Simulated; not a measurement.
input.yaml

```yaml
crystal:
  lattice:
    - [0.0, 1.7377978337, 1.7377978337]
    - [1.7377978337, 0.0, 1.7377978337]
    - [1.7377978337, 1.7377978337, 0.0]
  atoms:
    - { symbol: Co, position: [0.0, 0.0, 0.0], spin: 1.714 }
hamiltonian:
  xc: blyp
  pseudopotentials:
    kind: paw
    paw:
      Co: "pseudopotentials/Co.paw"
basis:
  ecutwfc: 420
  fft_grid_basis: typed
kpoints:
  mp_grid: { grid: [17, 17, 17], shift: [0, 0, 0] }
magnetization:
  spin_polarized: true
scf:
  occupations: { method: fermi_dirac, width: 0.05 }
  lower_state_search: "off"
output:
  stress: true
  write_density: true
  write_potential: true
  elf: true
  volumetric_format: npy
```

and its output:

```
Engine: dft, aarch64-unknown-linux-gnu
Pseudopotentials: kind: paw
Pseudopotential: Co, paw, valence charge 17, recommended cutoff 420 eV (normal) 
Functional definition: BLYP
  parameter beta = 0.0042
  parameter a = 0.04918
  parameter b = 0.132
  parameter c = 0.2533
  parameter d = 0.349
  exchange = b88_x(beta = beta)
  correlation = lyp_c(a = a, b = b, c = c, d = d)
Crystal: 1 atoms, lattice volume = 10.496 Å³
Basis set: ecut = 420 eV, 181 PW (Γ), exchange–correlation on 36×36×36 points (8 copies of the dense FFT grid, shifted against one another)
Bands: 14, of which v1, the nominal top of the filled ones, is band 9 counted from 1 (8 counted from 0)
Symmetry: 48 space group operations
Space group: Fm-3m (ITA 225), of the structure as read, at distance tolerance 2.2e-5 Å
Magnetic group: BNS 225.116 (UNI 1618), of the structure as read, at distance tolerance 2.2e-5 Å
k-points: 165 of 4913
Non-local potential: Co, projectors of the file, l = 0: 3, l = 1: 2, l = 2: 3, l = 3: 1
PAW form: soft (Blöchl's): semilocal exchange-correlation on the pseudo side does not see the compensation charge
PAW frozen core: Co, regenerated for the run's functional, and the local potential with it (the file was generated under x = pbe(κ = 0.804, μ = 0.2195149727645171), c = pbe(β = 0.06672455060314922))
PAW one-centre angular grid: Co, 590 points (default); XC on 64 Gauss nodes
Initial density: superposition of atomic densities (chi_scale 0.1, normalization cell)
Starting moments: Σ|m| = 1.714 μB on 1 of 1 site
Initial wavefunctions: pseudopotential atomic-orbital guess
Functional: x = b88, c = lyp
iter 1 solved again at ethr=8.98e-5 eV; its pass at ethr=3.10e-3 eV (dr2=1.53e-2 eV) is discarded
SCF iter   1: F=—  HF=-5134.128162 eV  |F-HF|=—  |Δ(HF+E_count)|=         —  Δρ=3.68e-2 (↑2.26e-2 ↓3.68e-2)  dr2=1.53e-2  dr2_m=8.14e-2  M=1.536 μB ∫|m|=1.576 μB  β_m=0.30  ethr=8.98e-5  ⟨swp⟩=1.0  Hψ=30365  notcnv=0
SCF iter   2: F=—  HF=-5134.156591 eV  |F-HF|=—  |Δ(HF+E_count)|=   2.84e-2  Δρ=2.46e-2 (↑2.20e-2 ↓2.46e-2)  dr2=2.94e-3  dr2_m=5.12e-2  M=1.540 μB ∫|m|=1.598 μB  β_m=0.30  ethr=8.98e-5  ⟨swp⟩=2.7  Hψ=8452  notcnv=0
SCF iter   3: F=—  HF=-5134.173551 eV  |F-HF|=—  |Δ(HF+E_count)|=   1.70e-2  Δρ=2.02e-2 (↑1.71e-2 ↓2.02e-2)  dr2=1.46e-3  dr2_m=3.31e-2  M=1.546 μB ∫|m|=1.617 μB  β_m=1.00  ethr=1.73e-5  ⟨swp⟩=2.0  Hψ=7886  notcnv=0
SCF iter   4: F=—  HF=-5134.179826 eV  |F-HF|=—  |Δ(HF+E_count)|=   6.27e-3  Δρ=6.82e-3 (↑6.82e-3 ↓3.28e-3)  dr2=7.37e-4  dr2_m=2.42e-3  M=1.545 μB ∫|m|=1.652 μB  β_m=1.00  ethr=8.57e-6  ⟨swp⟩=2.0  Hψ=9247  notcnv=0
SCF iter   5: F=—  HF=-5134.185814 eV  |F-HF|=—  |Δ(HF+E_count)|=   5.99e-3  Δρ=3.30e-3 (↑3.30e-3 ↓1.86e-3)  dr2=1.37e-4  dr2_m=6.11e-4  M=1.553 μB ∫|m|=1.669 μB  β_m=1.00  ethr=4.33e-6  ⟨swp⟩=2.1  Hψ=6123  notcnv=0
SCF iter   6: F=—  HF=-5134.190968 eV  |F-HF|=—  |Δ(HF+E_count)|=   5.15e-3  Δρ=2.06e-3 (↑2.06e-3 ↓1.62e-3)  dr2=2.89e-5  dr2_m=2.97e-4  M=1.562 μB ∫|m|=1.680 μB  β_m=1.00  ethr=8.07e-7  ⟨swp⟩=2.3  Hψ=6712  notcnv=0
SCF iter   7: F=—  HF=-5134.194413 eV  |F-HF|=—  |Δ(HF+E_count)|=   3.44e-3  Δρ=2.03e-3 (↑2.03e-3 ↓1.39e-3)  dr2=8.46e-5  dr2_m=1.94e-4  M=1.570 μB ∫|m|=1.689 μB  β_m=1.00  ethr=1.70e-7  ⟨swp⟩=2.0  Hψ=7378  notcnv=0
SCF iter   8: F=—  HF=-5134.196546 eV  |F-HF|=—  |Δ(HF+E_count)|=   2.13e-3  Δρ=1.39e-3 (↑1.33e-3 ↓1.39e-3)  dr2=2.14e-5  dr2_m=1.44e-4  M=1.577 μB ∫|m|=1.696 μB  β_m=1.00  ethr=1.70e-7  ⟨swp⟩=2.0  Hψ=7436  notcnv=0
SCF iter   9: F=—  HF=-5134.197870 eV  |F-HF|=—  |Δ(HF+E_count)|=   1.32e-3  Δρ=1.21e-3 (↑1.01e-3 ↓1.21e-3)  dr2=1.52e-5  dr2_m=9.73e-5  M=1.582 μB ∫|m|=1.703 μB  β_m=0.30  ethr=1.26e-7  ⟨swp⟩=2.0  Hψ=7289  notcnv=0
Mixer restart at iter 9: flushing history
spin-set hold released at iteration 9 (site moments contracting): the magnetisation degrees of freedom join the quasi-Newton model from the next iteration; the mixer history was flushed
SCF iter  10: F=—  HF=-5134.198915 eV  |F-HF|=—  |Δ(HF+E_count)|=   1.05e-3  Δρ=1.56e-3 (↑1.45e-3 ↓1.56e-3)  dr2=1.12e-5  dr2_m=2.00e-4  M=1.586 μB ∫|m|=1.707 μB  β_m=0.50  ethr=8.94e-8  ⟨swp⟩=2.1  Hψ=7350  notcnv=0
SCF iter  11: F=—  HF=-5134.200199 eV  |F-HF|=—  |Δ(HF+E_count)|=   1.28e-3  Δρ=1.85e-3 (↑1.25e-3 ↓1.85e-3)  dr2=2.27e-5  dr2_m=2.27e-4  M=1.600 μB ∫|m|=1.723 μB  β_m=0.82  ethr=6.62e-8  ⟨swp⟩=2.0  Hψ=7550  notcnv=0
SCF iter  12: F=—  HF=-5134.200511 eV  |F-HF|=—  |Δ(HF+E_count)|=   3.12e-4  Δρ=2.16e-3 (↑2.16e-3 ↓2.08e-3)  dr2=9.81e-4  dr2_m=6.33e-7  M=1.608 μB ∫|m|=1.732 μB  β_m=0.54  ethr=6.62e-8  ⟨swp⟩=2.7  Hψ=8545  notcnv=0  recentre
SCF iter  13: F=—  HF=-5134.200283 eV  |F-HF|=—  |Δ(HF+E_count)|=   2.28e-4  Δρ=6.88e-5 (↑6.00e-5 ↓6.88e-5)  dr2=2.47e-8  dr2_m=3.82e-7  M=1.609 μB ∫|m|=1.733 μB  β_m=0.77  ethr=6.62e-8  ⟨swp⟩=2.6  Hψ=8553  notcnv=0
iter 14 did not close the SCF: its close was put off for a magnetic moment that had not settled (scf_convergence_deferred on its scf_iter line)
SCF iter  14: F=-5134.200283 eV  HF=-5134.200283 eV  |F-HF|=2.80e-8  |Δ(HF+E_count)|=   3.13e-7  Δρ=2.28e-5 (↑1.77e-5 ↓2.28e-5)  dr2=2.75e-9  dr2_m=3.63e-8  M=1.609 μB ∫|m|=1.733 μB  β_m=0.89  ethr=1.45e-10  ⟨swp⟩=8.5  Hψ=27705  notcnv=0
SCF iter  15: F=-5134.200283 eV  HF=-5134.200283 eV  |F-HF|=1.78e-9  |Δ(HF+E_count)|=   3.54e-8  Δρ=5.30e-6 (↑1.41e-6 ↓5.30e-6)  dr2=2.99e-10  dr2_m=9.35e-10  M=1.609 μB ∫|m|=1.733 μB  ethr=1.62e-11  ⟨swp⟩=4.2  Hψ=21757  notcnv=0
SCF 1 converged in 15 iterations: F = -5134.200283 eV  dr2 = 2.99e-10
SCF converged after 15 iterations
Magnetization: 1.6089 μB (9.3045 up, 7.6955 down)
Absolute magnetization: 1.7333 μB (∫|ρ↑−ρ↓|, with the PAW one-centre terms)
Spin contamination: 0.0225 ħ² per cell (⟨S²⟩ above its minimum at these occupations)
Per-site moments (μB) at R_I (Å): [(1.666200570102434, 1.013767121845964)]
Free energy (F): -5134.200283 eV
Harris-Foulkes:  -5134.200283 eV  (|F-HF|=1.78e-9)
Internal energy: -5134.190413 eV  (E = F + TS)
E sigma→0 (E₀):  -5134.195348 eV
Entropy (-TS):   -0.009871 eV (-9.871 meV/atom)
Fermi energy:    19.969991 eV
--- Per-component energies (eV) ---
  E_band       = -222.846622
  E_kinetic    = 455.467354
  E_local      = -2789.506093  (includes V_loc(G=0)·N_el)
  E_nonlocal   = 454.204816
  E_hartree    = 1175.200743
  E_xc         = -157.827414
  E_vxc        = -203.033508  (∫ρ·V_xc dr)
  E_paw        = -1526.899250  (= ΣΔE_a)
  E_vpaw       = -490.380744  (= ΣTr[D̂ρ^β])
  E_aug_tail   = 0.000072  (compensation charges beyond the density's cutoff)
  E_ewald      = -2744.837732
  E_core_change = 0.007090  (= ΣΔE_core)
  E_smearing   = -0.009871  (= −TS)
  E_closure    = 0.000000  (closes the sum)
  Σ components = -5134.200283   (vs F -5134.200283, Δ=0.00e0)
--- Stress (GPa, compression-positive) ---
       19.071276       0.000000       0.000000
       -0.000000      19.071276      -0.000000
       -0.000000       0.000000      19.071276
  P = ⅓ Tr σ = 19.0713 GPa (190.713 kbar)
--- Band table (eV; the first three rows and the last of 330) ---
  k-point 0 ↑: bands = ["-75.9734", "-39.1148", "-39.1148", "-39.1148", "10.8331", "17.2201", "17.2201", "17.2201", "18.3545", "18.3545", "43.3685", "47.6824", "47.6824", "47.6824"]
  k-point 1 ↑: bands = ["-75.9712", "-39.1273", "-39.1165", "-39.1165", "10.9749", "17.1795", "17.2559", "17.2559", "18.3393", "18.3393", "43.0780", "46.0966", "47.4419", "47.4419"]
  k-point 2 ↑: bands = ["-75.9650", "-39.1631", "-39.1215", "-39.1215", "11.3912", "17.0725", "17.3450", "17.3450", "18.3115", "18.3115", "41.4396", "44.7267", "46.9427", "46.9427"]
  k-point 164 ↓: bands = ["-73.8476", "-37.3991", "-37.3746", "-37.2723", "16.8017", "17.5940", "17.8832", "20.1216", "21.3190", "27.9073", "29.3091", "31.6095", "32.5814", "49.9099"]
```

The BLYP equation of state behind this took 3.8 s (wall time) on 2 threads of Arm Neoverse V1. The host was shared with other jobs. The program was a development build.
